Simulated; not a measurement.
An input:

```yaml
crystal:
  lattice:
    - [-2.2438589898, 2.2438589898, 1.2251470084]
    - [2.2438589898, -2.2438589898, 1.2251470084]
    - [2.2438589898, 2.2438589898, -1.2251470084]
  atoms:
    - { symbol: Mn, position: [0.0, 0.0, 0.0], spin: 3.0 }
    - { symbol: Mn, position: [0.75, 0.25, 0.5], spin: -3.0 }
hamiltonian:
  xc: r2scan
  pseudopotentials:
    kind: paw
    paw:
      Mn: "pseudopotentials/Mn.paw"
basis:
  ecutwfc: 500
  fft_grid_basis: typed
kpoints:
  mp_grid: { grid: [14, 14, 10], shift: [0, 0, 0] }
magnetization:
  spin_polarized: true
scf:
  occupations: { method: fermi_dirac, width: 0.05 }
relax:
  max_steps: 60
  f_tol: 0.01
  cell: {}
```

Output

```
Warning: crystal.symmetry: narrowed to the stabiliser of the k-point mesh — unitary ops 8 → 2; excluded 6 operations that carry a point of the 14×14×10 mesh (shift [0, 0, 0]) off the mesh (the run samples exactly the mesh kpoints.mp_grid names, as under crystal.symmetry.detect: false, and its converged state has the mesh's symmetry, not the crystal's; ε∞, the Born charges and the force constants of a linear response (`dielectric:` by the response, `phonons.method: dfpt`) are averaged over those of the crystal's operations that the state keeps within a tolerance, where `mesh_tensors`, `unaveraged_element` or `gamma_mean_max_change_ev_ang2` stands beside them; a row that `dielectric.field_direction` solves alone is averaged likewise, with nothing beside; a Γ-centred mesh of equal divisions is mapped onto itself by every operation and keeps the whole group, as does a half-shifted one under kpoints.further_shifts: images)
Engine: dft, x86_64-unknown-linux-gnu
Pseudopotentials: kind: paw
Pseudopotential: Mn, paw, valence charge 15, recommended cutoff 500 eV (meta_gga) 
Functional definition: r2SCAN
  parameter k0 = 0.174
  parameter k1 = 0.065
  parameter a1 = 4.9479
  exchange = r2scan_x(k0 = k0, k1 = k1, a1 = a1)
  correlation = r2scan_c
Crystal: 2 atoms, lattice volume = 24.674 Å³
Basis set: ecut = 500 eV, 617 PW (Γ), exchange–correlation on 100×100×100 points (64 copies of the dense FFT grid, shifted against one another)
Bands: 22, of which v1, the nominal top of the filled ones, is band 15 counted from 1 (14 counted from 0)
Symmetry: 2 space group operations
k-points: 534 of 1960 (time reversal used)
Non-local potential: Mn, projectors of the file, l = 0: 3, l = 1: 2, l = 2: 3, l = 3: 1
PAW form: soft (Blöchl's): semilocal exchange-correlation on the pseudo side does not see the compensation charge
PAW frozen core: Mn, regenerated for the run's functional (the file was generated under x = pbe(κ = 0.804, μ = 0.2195149727645171), c = pbe(β = 0.06672455060314922))
PAW one-centre angular grid: Mn, 590 points (default); XC on 160 Gauss nodes
Initial density: superposition of atomic densities (chi_scale 0.1, normalization cell)
Starting moments: Σ|m| = 6 μB on 2 of 2 sites
Initial wavefunctions: pseudopotential atomic-orbital guess
Functional: x = r2scan, c = r2scan; τ floored in thin density (d = 2e-4 eV/Å³)
SCF iter   1: F=—  HF=-7805.703121 eV  |F-HF|=—  |Δ(HF+E_count)|=         —  Δρ=4.55e-2 (↑4.55e-2 ↓4.55e-2)  dr2=1.37e0  dr2_τ=1.15e-2  dr2_m=3.55e-2  M=-0.000 μB ∫|m|=5.694 μB  β_m=0.30  ethr=3.10e-3  ⟨swp⟩=3.5  Hψ=87206  notcnv=0  defer=1
Mixer restart at iter 1: flushing history
SCF iter   2: F=—  HF=-7805.454650 eV  |F-HF|=—  |Δ(HF+E_count)|=   2.48e-1  Δρ=2.16e-2 (↑2.16e-2 ↓2.16e-2)  dr2=1.57e-1  dr2_τ=6.06e-3  dr2_m=5.60e-2  M=-0.000 μB ∫|m|=5.847 μB  β_m=0.30  ethr=3.10e-3  ⟨swp⟩=2.1  Hψ=38208  notcnv=0  defer=1562  κ⁻¹=1.0e0(r=1)
SCF iter   3: F=—  HF=-7806.014450 eV  |F-HF|=—  |Δ(HF+E_count)|=         —  Δρ=2.19e-2 (↑2.19e-2 ↓2.19e-2)  dr2=2.25e-2  dr2_τ=1.55e-3  dr2_m=9.23e-2  M=-0.000 μB ∫|m|=6.038 μB  β_m=0.30  ethr=5.23e-4  ⟨swp⟩=2.0  Hψ=34958  notcnv=0  defer=1562
Mixer restart at iter 3: flushing history
SCF iter   4: F=—  HF=-7806.318832 eV  |F-HF|=—  |Δ(HF+E_count)|=   3.04e-1  Δρ=1.56e-2 (↑1.56e-2 ↓1.56e-2)  dr2=1.56e-2  dr2_τ=8.45e-4  dr2_m=4.60e-2  M=-0.000 μB ∫|m|=6.037 μB  β_m=0.30  ethr=7.52e-5  ⟨swp⟩=2.0  Hψ=36934  notcnv=0  defer=1562  κ⁻¹=1.0e0(r=1)
...
SCF iter   7: F=—  HF=-7807.291650 eV  |F-HF|=—  |Δ(HF+E_count)|=   6.10e-4  Δρ=3.95e-4 (↑3.95e-4 ↓3.95e-4)  dr2=2.59e-5  dr2_τ=5.79e-7  dr2_m=2.56e-5  M=0.000 μB ∫|m|=7.318 μB  β_m=0.30  ethr=1.42e-7  ⟨swp⟩=3.2  Hψ=58555  notcnv=0  defer=107  κ⁻¹=5.0e-5(r=6)
SCF iter   8: F=—  HF=-7807.291779 eV  |F-HF|=—  |Δ(HF+E_count)|=   1.29e-4  Δρ=1.26e-4 (↑1.26e-4 ↓1.26e-4)  dr2=1.33e-6  dr2_τ=7.43e-8  dr2_m=3.36e-6  M=0.000 μB ∫|m|=7.324 μB  β_m=0.30  ethr=8.63e-8  ⟨swp⟩=2.3  Hψ=41487  notcnv=0  defer=216  κ⁻¹=1.3e-5(r=7)
SCF iter   9: F=—  HF=-7807.291796 eV  |F-HF|=—  |Δ(HF+E_count)|=   1.70e-5  Δρ=6.62e-5 (↑6.61e-5 ↓6.62e-5)  dr2=4.60e-7  dr2_τ=2.46e-8  dr2_m=7.58e-7  M=0.000 μB ∫|m|=7.328 μB  β_m=0.30  ethr=4.43e-9  ⟨swp⟩=3.0  Hψ=56476  notcnv=0  defer=244  κ⁻¹=5.6e-6(r=8)
SCF iter  10: F=—  HF=-7807.291801 eV  |F-HF|=—  |Δ(HF+E_count)|=   4.62e-6  Δρ=2.56e-5 (↑2.55e-5 ↓2.56e-5)  dr2=1.42e-7  dr2_τ=2.39e-9  dr2_m=1.02e-7  M=0.000 μB ∫|m|=7.327 μB  β_m=0.30  ethr=1.53e-9  ⟨swp⟩=3.2  Hψ=48769  notcnv=0  defer=244  κ⁻¹=2.3e-5(r=8)
SCF iter  11: F=-7807.291802 eV  HF=-7807.291802 eV  |F-HF|=7.44e-8  |Δ(HF+E_count)|=   6.39e-7  Δρ=1.17e-5 (↑1.17e-5 ↓1.17e-5)  dr2=1.74e-8  dr2_τ=9.53e-10  dr2_m=2.47e-8  M=-0.000 μB ∫|m|=7.328 μB  ethr=4.75e-10  ⟨swp⟩=3.3  Hψ=115176  notcnv=0
SCF 7 converged in 11 iterations: F = -7807.291802 eV  dr2 = 1.74e-8
relax step   7: F+E_penalty+E_count = -7807.29180159 eV  Δ(F+E_penalty+E_count) = -1.472e-1 eV  max|allowed force component| = 3.373e-2 eV/Å  Δτ_max = 0.0071 Å  P = +1.035 GPa  Ω = 28.836 Å³  energy of the carried Pulay correction = -2.714e-3 eV  (11 SCF iters, dr2 threshold 2.00e-7 eV, accepted)
Crystal: 2 atoms, lattice volume = 28.349 Å³
Basis set: ecut = 500 eV, 737 PW (Γ), exchange–correlation on 100×100×100 points (64 copies of the dense FFT grid, shifted against one another)
iter 1 solved again at ethr=3.13e-5 eV; its pass at ethr=3.10e-3 eV (dr2=9.39e-3 eV) is discarded
SCF iter   1: F=—  HF=-7807.282416 eV  |F-HF|=—  |Δ(HF+E_count)|=         —  Δρ=5.17e-3 (↑5.17e-3 ↓5.17e-3)  dr2=1.13e-2  dr2_τ=2.45e-2  dr2_m=3.40e-3  M=0.000 μB ∫|m|=7.267 μB  β_m=0.30  ethr=3.13e-5  ⟨swp⟩=2.5  Hψ=182360  notcnv=0
SCF iter   2: F=—  HF=-7807.432266 eV  |F-HF|=—  |Δ(HF+E_count)|=   1.50e-1  Δρ=3.21e-3 (↑3.21e-3 ↓3.21e-3)  dr2=1.59e-3  dr2_τ=8.11e-5  dr2_m=1.77e-3  M=-0.000 μB ∫|m|=7.281 μB  β_m=0.30  ethr=3.13e-5  ⟨swp⟩=3.2  Hψ=61437  notcnv=0  κ⁻¹=1.0e0(r=1)
SCF iter   3: F=—  HF=-7807.433932 eV  |F-HF|=—  |Δ(HF+E_count)|=   1.67e-3  Δρ=2.39e-3 (↑2.39e-3 ↓2.39e-3)  dr2=8.23e-4  dr2_τ=4.18e-5  dr2_m=1.03e-3  M=-0.000 μB ∫|m|=7.282 μB  β_m=0.30  ethr=5.31e-6  ⟨swp⟩=2.2  Hψ=36106  notcnv=0  κ⁻¹=9.1e-3(r=2)
SCF iter   4: F=—  HF=-7807.436446 eV  |F-HF|=—  |Δ(HF+E_count)|=   2.51e-3  Δρ=8.71e-4 (↑8.71e-4 ↓8.71e-4)  dr2=6.98e-5  dr2_τ=2.56e-6  dr2_m=1.48e-4  M=-0.000 μB ∫|m|=7.288 μB  β_m=0.30  ethr=2.74e-6  ⟨swp⟩=2.0  Hψ=46893  notcnv=0  defer=4  κ⁻¹=1.5e-3(r=3)
SCF iter   5: F=—  HF=-7807.436812 eV  |F-HF|=—  |Δ(HF+E_count)|=   3.66e-4  Δρ=6.73e-4 (↑6.73e-4 ↓6.73e-4)  dr2=3.04e-5  dr2_τ=1.42e-6  dr2_m=8.74e-5  M=0.000 μB ∫|m|=7.291 μB  β_m=0.30  ethr=2.33e-7  ⟨swp⟩=3.4  Hψ=48609  notcnv=0  defer=4  κ⁻¹=3.1e-4(r=4)
SCF iter   6: F=—  HF=-7807.437107 eV  |F-HF|=—  |Δ(HF+E_count)|=   2.95e-4  Δρ=4.55e-4 (↑4.55e-4 ↓4.55e-4)  dr2=1.25e-5  dr2_τ=6.12e-7  dr2_m=4.23e-5  M=-0.000 μB ∫|m|=7.296 μB  β_m=0.30  ethr=1.01e-7  ⟨swp⟩=2.2  Hψ=40151  notcnv=0  defer=4  κ⁻¹=9.2e-5(r=5)
SCF iter   7: F=—  HF=-7807.437298 eV  |F-HF|=—  |Δ(HF+E_count)|=   1.91e-4  Δρ=2.22e-4 (↑2.22e-4 ↓2.22e-4)  dr2=6.90e-6  dr2_τ=2.29e-7  dr2_m=8.86e-6  M=0.000 μB ∫|m|=7.303 μB  β_m=0.30  ethr=4.17e-8  ⟨swp⟩=3.0  Hψ=55892  notcnv=0  defer=6  κ⁻¹=1.4e-5(r=6)
SCF iter   8: F=—  HF=-7807.437333 eV  |F-HF|=—  |Δ(HF+E_count)|=   3.49e-5  Δρ=8.53e-5 (↑8.52e-5 ↓8.53e-5)  dr2=6.28e-7  dr2_τ=3.84e-8  dr2_m=1.63e-6  M=0.000 μB ∫|m|=7.306 μB  β_m=0.30  ethr=2.30e-8  ⟨swp⟩=2.2  Hψ=40617  notcnv=0  defer=6  κ⁻¹=4.6e-6(r=7)
SCF iter   9: F=—  HF=-7807.437339 eV  |F-HF|=—  |Δ(HF+E_count)|=   6.15e-6  Δρ=4.23e-5 (↑4.23e-5 ↓4.23e-5)  dr2=1.34e-7  dr2_τ=9.65e-9  dr2_m=3.70e-7  M=0.000 μB ∫|m|=7.308 μB  β_m=0.30  ethr=2.09e-9  ⟨swp⟩=3.0  Hψ=55517  notcnv=0  defer=6  κ⁻¹=2.0e-6(r=8)
SCF iter  10: F=—  HF=-7807.437341 eV  |F-HF|=—  |Δ(HF+E_count)|=   1.69e-6  Δρ=1.57e-5 (↑1.57e-5 ↓1.57e-5)  dr2=2.78e-8  dr2_τ=1.75e-9  dr2_m=4.47e-8  M=0.000 μB ∫|m|=7.308 μB  β_m=0.30  ethr=4.48e-10  ⟨swp⟩=3.1  Hψ=46234  notcnv=0  defer=6  κ⁻¹=1.1e-5(r=8)
```

The calculation hadn't finished when its time ran out.

Time and hardware: a run of the r2SCAN relaxation behind this (2 atoms in its input) was stopped at its time limit after 30 min of wall time on one thread of Intel Xeon Platinum 8259CL (Skylake/Cascade Lake). Command: `dft run input.yaml --threads 1 --pin off --max-ram 3584MiB --backend cpu --events-out ev --progress --plain --runs-dir out`. The host was shared with other jobs. The program was a development build.
